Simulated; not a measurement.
Computed with an electronic-structure code, DFT PBE, scalar-relativistic, plane waves, PAW. Cutoff 420 eV, Γ-centred meshes of about 0.25 Å⁻¹ or finer for metals and 0.3 Å⁻¹ for insulators (2π included), Gaussian smearing. No spin polarisation.

Relaxed structures of BeZn₂O₃, with energies over the first row. Coordination counts O atoms around Be and Zn (those within 1.25 times the shortest such distance or 1.15 times the sum of covalent radii; a plus sign parts nearer from farther groups).

| # | form | sites | V (Å³/atom) | coordination | ΔE (meV/atom) |
| --- | --- | --- | --- | --- | --- |
| 1 | Cmc2_1 | Be 4a; Zn 8b; O 8b, 4a | 10.2 | Be 4, Zn 4 | 0 |
| 2 | P6_3mc | Be 2b; Zn 2b, 2b; O 2b, 2b, 2b | 10.5 | Be 1+3, Zn 4 | 118 |
| 3 | P3m1 | Be 1a; Zn 1c, 1b; O 1c, 1a, 1b | 10.5 | Be 1+3, Zn 4 | 121 |

A further structure, relaxed alike:

```xyz
6
Lattice="-1.5124 4.6048 2.2106 1.5124 -4.6048 2.2106 1.5124 4.6048 -2.2106" Properties=species:S:1:pos:R:3 pbc="T T T"
Be    0.0000    0.0000    0.0340
Zn    0.0000    6.0931    0.0181
Zn    0.0000    3.1165    0.0181
O     1.5124    3.2428   -1.2595
O     0.0000    1.3620    0.9511
O     0.0000    4.6048    1.3436
```

Q: Place it among the others.

A: It falls between rows 1 and 2, 40 meV/atom above row 1, with space group Imm2 (No. 44) and 10.3 Å³/atom. Counting O atoms around Be and Zn, this cell and row 1 both have Be 4, Zn 4. Around Be lie 2 O at 1.64 Å and 2 O at 1.76 Å; Zn is surrounded by 4 O at 1.98–1.99 Å; O on a site of symmetry m has 1 Be at 1.64 Å and 3 Zn at 1.98–1.99 Å; O on a site of symmetry mm2 has 2 Be at 1.76 Å and 2 Zn at 1.99 Å.

With atoms moved at random, row 1 and the further cell came back. Row 2 and row 3 had no clear such test and can be saddle points.

Wall-clock times, where recorded: PBE cell relaxation (4 runs, 6 to 12 atoms), 55 s to 4 min each on one thread; PBE phonon run, 11 min on 3 threads. They ran on Arm Neoverse V2. Launch command of the longest: `dft run input.yaml --threads 3 --pin off --max-ram 7680MiB --backend cpu --events-out ev --progress --plain --runs-dir out`. Each time covers all that its run computed. The hosts were shared with other jobs. The program was a development build.
